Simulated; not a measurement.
These are results of an electronic-structure code, DFT PBE, scalar-relativistic, plane waves, PAW, not measurements. All cells share a 420 eV cutoff and Γ-centred k meshes spaced at most about 0.3 Å⁻¹ (about 0.25 or finer for metals, 2π included). Spin is collinear in cells that carry moments; the others ran without spin or lost their moments.

All energies are static (0 K, no zero-point motion).

Question: Which of these relaxed structures of V2S5 is the lowest in energy?
A. (no moments) Space group P-3m1 (No. 164), trigonal, a = 6.384 Å, c = 9.734 Å. Around V on a site of symmetry 2/m lie 6 S at 2.35–2.36 Å; V on a site of symmetry -3m is surrounded by 6 S at 2.35 Å; S on a site of symmetry 3m has 1 S at 1.91 Å; around S on a site of symmetry m lie 3 V at 2.35 Å; 1 more site not described.
B. (opposed moments up to 0.4 μB) Space group P-3m1 (No. 164), trigonal, a = 6.372 Å, c = 11.455 Å. V on a site of symmetry 2/m is surrounded by 6 S at 2.35 Å; V on a site of symmetry -3m has 6 S at 2.35 Å; S on a site of symmetry m has 3 V at 2.35 Å; S on a site of symmetry 3m has 3 V at 2.35 Å; 1 more site not described.
C. (no moments) Space group P31m (No. 157), trigonal, a = 6.394 Å, c = 6.667 Å. V is surrounded by 1 S at 2.02 Å and 3 S at 2.22 Å; S on a site of symmetry 3 is surrounded by 1 V at 2.02 Å; S on a site of symmetry m is surrounded by 2 V at 2.22 Å.

Answer: B. The next of these, A, lies 13 meV/atom higher. Counting S atoms around V (those within 1.25 times the shortest such distance or 1.15 times the sum of covalent radii; a plus sign parts nearer from farther groups): B has V 6; A has V 6; C has V 1+3. B holds S–S pairs (shortest 1.91 Å); A holds S–S pairs (shortest 1.91 Å) (bonds between like non-metal atoms; other contacts aren't counted). All come from invented guesses.

The k mesh leaves some 4 meV/atom of noise in the energy of each metallic cell. Weakly bound directions are ill-defined at this level, which has no dispersion term (P-3m1 at 28.8 Å³/atom, P-3m1 at 24.5 Å³/atom, P31m), and this can change margins and order among such cells. No Hubbard U is applied to the 3d shell of V. The magnetic state reached may not be the lowest. Cells relaxed within their symmetry can be saddle points. Some structure types and database cells were kept out of the candidates from the start, so a known form may be missing.
